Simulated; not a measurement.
## Structure optimisation: cadmium, A15

These are results of DFT, revPBE, plane waves (420 eV) with PAW, scalar-relativistic, not measurements. The PAW files were generated under PBE, with cores re-solved for the functional.

k-point mesh 5×5×5, Fermi-Dirac smearing 0.1 eV, no spin polarisation. Cell and atoms relax.

Starting structure:

```
CELL_PARAMETERS angstrom
5.56865 0.00000 0.00000
0.00000 5.56865 0.00000
0.00000 0.00000 5.56865
ATOMIC_POSITIONS crystal
Cd 0.00000 0.00000 0.00000
Cd 0.50000 0.50000 0.50000
Cd 0.25000 0.00000 0.50000
Cd 0.75000 0.00000 0.50000
Cd 0.50000 0.25000 0.00000
Cd 0.50000 0.75000 0.00000
Cd 0.00000 0.50000 0.25000
Cd 0.00000 0.50000 0.75000
```

**Question.** What cell does the relaxation end in?

**Answer.** Pm-3n with a = 5.795 Å; 24.33 Å³ per atom against 21.59 at the start (12.7 %).

**Question.** How much energy does the relaxation gain?

**Answer.** 40.4 meV per atom.

Path of the relaxation (the plane waves are chosen anew near the end, which can shift the energy a little):

```tsv
step	E − E(final) (meV/atom)	V (Å³/atom)	P (GPa)	max force (eV/Å)
0	40.40	21.585	5.45	0.000
1	1.85	24.799	-0.58	0.000
2	0.93	24.451	-0.15	0.000
3	0.82	24.327	0.01	0.000
4	0.00	24.327	-0.02	0.000
```

The revPBE relaxation behind this (8 atoms in its input) took 12 s on 4 threads of Arm Neoverse V1, with a peak memory of 0.68 GiB. The command was `dft run input.yaml --threads 4 --pin off --max-ram 8192MiB --backend cpu --events-out ev --progress --plain --runs-dir out`. The host was shared, so the time is rough. The program was a development build.
